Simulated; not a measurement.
Input

```yaml
crystal:
  lattice:
    - [0.0, 1.8068342281, 1.8068342281]
    - [1.8068342281, 0.0, 1.8068342281]
    - [1.8068342281, 1.8068342281, 0.0]
  atoms:
    - { symbol: Co, position: [0.0, 0.0, 0.0], spin: 1.717 }
hamiltonian:
  xc: pbe
  pseudopotentials:
    kind: paw
    paw:
      Co: "pseudopotentials/Co.paw"
basis:
  ecutwfc: 420
  fft_grid_basis: typed
kpoints:
  mp_grid: { grid: [17, 17, 17], shift: [0, 0, 0] }
magnetization:
  spin_polarized: true
scf:
  occupations: { method: fermi_dirac, width: 0.05 }
  lower_state_search: "off"
output:
  stress: true
  write_density: true
  write_potential: true
  elf: true
  volumetric_format: npy
```

Terminal output

```
Engine: dft, x86_64-unknown-linux-gnu
Pseudopotentials: kind: paw
Pseudopotential: Co, paw, valence charge 17, recommended cutoff 420 eV (normal) 
Functional definition: PBE
  parameter kappa = 0.804
  parameter beta = 0.06672455060314922
  exchange = pbe_x(kappa = kappa, mu = beta*pi^2/3)
  correlation = pbe_c(beta = beta)
Crystal: 1 atoms, lattice volume = 11.797 Å³
Basis set: ecut = 420 eV, 259 PW (Γ)
Bands: 14, of which v1, the nominal top of the filled ones, is band 9 counted from 1 (8 counted from 0)
Symmetry: 48 space group operations
Space group: Fm-3m (ITA 225), of the structure as read, at distance tolerance 2.3e-5 Å
Magnetic group: BNS 225.116 (UNI 1618), of the structure as read, at distance tolerance 2.3e-5 Å
k-points: 165 of 4913
Non-local potential: Co, projectors of the file, l = 0: 3, l = 1: 2, l = 2: 3, l = 3: 1
PAW form: soft (Blöchl's): semilocal exchange-correlation on the pseudo side does not see the compensation charge
PAW one-centre angular grid: Co, 590 points (default); XC on 64 Gauss nodes
Initial density: superposition of atomic densities (chi_scale 0.1, normalization cell)
Starting moments: Σ|m| = 1.717 μB on 1 of 1 site
Initial wavefunctions: pseudopotential atomic-orbital guess
Functional: x = pbe(κ = 0.804, μ = 0.2195149727645171), c = pbe(β = 0.06672455060314922)
iter 1 solved again at ethr=3.22e-4 eV; its pass at ethr=3.10e-3 eV (dr2=5.48e-2 eV) is discarded
SCF iter   1: F=—  HF=-5126.012869 eV  |F-HF|=—  |Δ(HF+E_count)|=         —  Δρ=5.53e-2 (↑2.52e-2 ↓5.53e-2)  dr2=5.48e-2  dr2_m=1.72e-1  M=1.672 μB ∫|m|=1.707 μB  β_m=1.00  ethr=3.22e-4  ⟨swp⟩=1.0  Hψ=30291  notcnv=0
SCF iter   2: F=—  HF=-5126.010644 eV  |F-HF|=—  |Δ(HF+E_count)|=   2.22e-3  Δρ=1.11e-2 (↑1.11e-2 ↓1.08e-2)  dr2=2.91e-3  dr2_m=1.11e-2  M=1.664 μB ∫|m|=1.775 μB  β_m=1.00  ethr=3.22e-4  ⟨swp⟩=2.8  Hψ=9078  notcnv=0
SCF iter   3: F=—  HF=-5126.038168 eV  |F-HF|=—  |Δ(HF+E_count)|=   2.75e-2  Δρ=7.59e-3 (↑3.29e-3 ↓7.59e-3)  dr2=2.84e-3  dr2_m=1.77e-3  M=1.671 μB ∫|m|=1.807 μB  β_m=1.00  ethr=1.71e-5  ⟨swp⟩=2.0  Hψ=8977  notcnv=0  defer=1
SCF iter   4: F=—  HF=-5126.061885 eV  |F-HF|=—  |Δ(HF+E_count)|=   2.37e-2  Δρ=3.91e-3 (↑3.91e-3 ↓9.64e-4)  dr2=1.27e-3  dr2_m=3.13e-4  M=1.675 μB ∫|m|=1.821 μB  β_m=1.00  ethr=1.67e-5  ⟨swp⟩=2.0  Hψ=9358  notcnv=0  defer=2
SCF iter   5: F=—  HF=-5126.079102 eV  |F-HF|=—  |Δ(HF+E_count)|=   1.72e-2  Δρ=2.26e-3 (↑2.26e-3 ↓1.22e-3)  dr2=1.32e-4  dr2_m=2.75e-4  M=1.680 μB ∫|m|=1.832 μB  β_m=1.00  ethr=7.45e-6  ⟨swp⟩=2.1  Hψ=5713  notcnv=0  defer=2
SCF iter   6: F=—  HF=-5126.088429 eV  |F-HF|=—  |Δ(HF+E_count)|=   9.33e-3  Δρ=1.40e-3 (↑1.40e-3 ↓1.17e-3)  dr2=3.59e-5  dr2_m=1.36e-4  M=1.684 μB ∫|m|=1.840 μB  β_m=1.00  ethr=7.74e-7  ⟨swp⟩=2.1  Hψ=7237  notcnv=0  defer=2
SCF iter   7: F=—  HF=-5126.093779 eV  |F-HF|=—  |Δ(HF+E_count)|=   5.35e-3  Δρ=1.11e-3 (↑8.18e-4 ↓1.11e-3)  dr2=1.68e-5  dr2_m=8.04e-5  M=1.687 μB ∫|m|=1.847 μB  β_m=0.30  ethr=2.11e-7  ⟨swp⟩=2.0  Hψ=7588  notcnv=0  defer=2
Mixer restart at iter 7: flushing history
spin-set hold released at iteration 7 (site moments contracting): the magnetisation degrees of freedom join the quasi-Newton model from the next iteration; the mixer history was flushed
SCF iter   8: F=—  HF=-5126.097136 eV  |F-HF|=—  |Δ(HF+E_count)|=   3.36e-3  Δρ=1.36e-3 (↑1.19e-3 ↓1.36e-3)  dr2=1.44e-5  dr2_m=1.55e-4  M=1.690 μB ∫|m|=1.851 μB  β_m=0.65  ethr=9.88e-8  ⟨swp⟩=2.0  Hψ=7519  notcnv=0  defer=2
SCF iter   9: F=—  HF=-5126.100886 eV  |F-HF|=—  |Δ(HF+E_count)|=   3.75e-3  Δρ=1.87e-3 (↑6.98e-4 ↓1.87e-3)  dr2=8.80e-5  dr2_m=1.74e-4  M=1.701 μB ∫|m|=1.867 μB  β_m=0.82  ethr=8.47e-8  ⟨swp⟩=2.9  Hψ=8607  notcnv=0  defer=2
SCF iter  10: F=—  HF=-5126.101106 eV  |F-HF|=—  |Δ(HF+E_count)|=   2.21e-4  Δρ=2.01e-3 (↑2.01e-3 ↓1.65e-3)  dr2=8.43e-4  dr2_m=5.76e-6  M=1.700 μB ∫|m|=1.868 μB  β_m=0.61  ethr=8.47e-8  ⟨swp⟩=2.6  Hψ=8376  notcnv=0  defer=2  recentre
SCF iter  11: F=—  HF=-5126.100935 eV  |F-HF|=—  |Δ(HF+E_count)|=   1.72e-4  Δρ=9.61e-5 (↑8.47e-5 ↓9.61e-5)  dr2=1.68e-7  dr2_m=7.46e-7  M=1.702 μB ∫|m|=1.870 μB  β_m=0.80  ethr=8.47e-8  ⟨swp⟩=2.1  Hψ=7887  notcnv=0  defer=2
SCF iter  12: F=—  HF=-5126.100935 eV  |F-HF|=—  |Δ(HF+E_count)|=   8.00e-7  Δρ=5.29e-5 (↑1.59e-5 ↓5.29e-5)  dr2=3.63e-8  dr2_m=1.16e-7  M=1.702 μB ∫|m|=1.870 μB  β_m=0.90  ethr=5.88e-10  ⟨swp⟩=8.8  Hψ=28572  notcnv=0
SCF iter  13: F=-5126.100936 eV  HF=-5126.100936 eV  |F-HF|=8.73e-9  |Δ(HF+E_count)|=   2.94e-7  Δρ=1.11e-5 (↑2.68e-6 ↓1.11e-5)  dr2=1.84e-9  dr2_m=4.23e-9  M=1.702 μB ∫|m|=1.870 μB  ethr=2.14e-10  ⟨swp⟩=7.9  Hψ=26360  notcnv=0
SCF 1 converged in 13 iterations: F = -5126.100936 eV  dr2 = 1.84e-9
SCF converged after 13 iterations
Magnetization: 1.7022 μB (9.3511 up, 7.6489 down)
Absolute magnetization: 1.8705 μB (∫|ρ↑−ρ↓|, with the PAW one-centre terms)
Spin contamination: 0.0314 ħ² per cell (⟨S²⟩ above its minimum at these occupations)
Per-site moments (μB) at R_I (Å): [(1.7785318710382205, 1.0540404065148137)]
Free energy (F): -5126.100936 eV
Harris-Foulkes:  -5126.100936 eV  (|F-HF|=8.73e-9)
Internal energy: -5126.090581 eV  (E = F + TS)
E sigma→0 (E₀):  -5126.095758 eV
Entropy (-TS):   -0.010355 eV (-10.355 meV/atom)
Fermi energy:    17.021889 eV
--- Per-component energies (eV) ---
  E_band       = -272.979884
  E_kinetic    = 451.085426
  E_local      = -2950.742718  (includes V_loc(G=0)·N_el)
  E_nonlocal   = 454.531326
  E_hartree    = 1232.112340
  E_xc         = -158.081433
  E_vxc        = -203.923608  (∫ρ·V_xc dr)
  E_paw        = -1515.033958  (= ΣΔE_a)
  E_vpaw       = -488.156051  (= ΣTr[D̂ρ^β])
  E_aug_tail   = 0.000084  (compensation charges beyond the density's cutoff)
  E_ewald      = -2639.961647
  E_smearing   = -0.010355  (= −TS)
  E_closure    = 0.000000  (closes the sum)
  Σ components = -5126.100936   (vs F -5126.100936, Δ=0.00e0)
--- Stress (GPa, compression-positive) ---
      -13.777758       0.000000       0.000000
        0.000000     -13.777758      -0.000000
        0.000000      -0.000000     -13.777758
  P = ⅓ Tr σ = -13.7778 GPa (-137.778 kbar)
--- Band table (eV; the first three rows and the last of 330) ---
  k-point 0 ↑: bands = ["-79.1733", "-42.2878", "-42.2878", "-42.2878", "8.3430", "14.3632", "14.3632", "14.3632", "15.2455", "15.2455", "39.1066", "42.7118", "42.7118", "42.7118"]
  k-point 1 ↑: bands = ["-79.1720", "-42.2958", "-42.2889", "-42.2889", "8.4724", "14.3296", "14.3931", "14.3931", "15.2333", "15.2333", "38.7254", "41.2000", "42.4271", "42.4271"]
  k-point 2 ↑: bands = ["-79.1682", "-42.3189", "-42.2922", "-42.2922", "8.8539", "14.2403", "14.4665", "14.4665", "15.2124", "15.2124", "36.8302", "40.1571", "41.8726", "41.8726"]
  k-point 164 ↓: bands = ["-76.9628", "-40.3494", "-40.3335", "-40.2668", "14.2815", "14.9412", "15.1791", "17.2118", "18.1722", "23.9654", "25.2661", "27.3652", "28.1969", "44.7625"]
```

Launched by

```sh
dft run input.yaml --threads 1 --pin off --max-ram 3584MiB --backend cpu --events-out ev --progress --plain --runs-dir out
```

On 1 thread of Intel(R) Xeon(R) Platinum 8259CL CPU @ 2.50GHz (Skylake/Cascade Lake) (shared host) this took about 12 s of wall time and 10 s of CPU time.
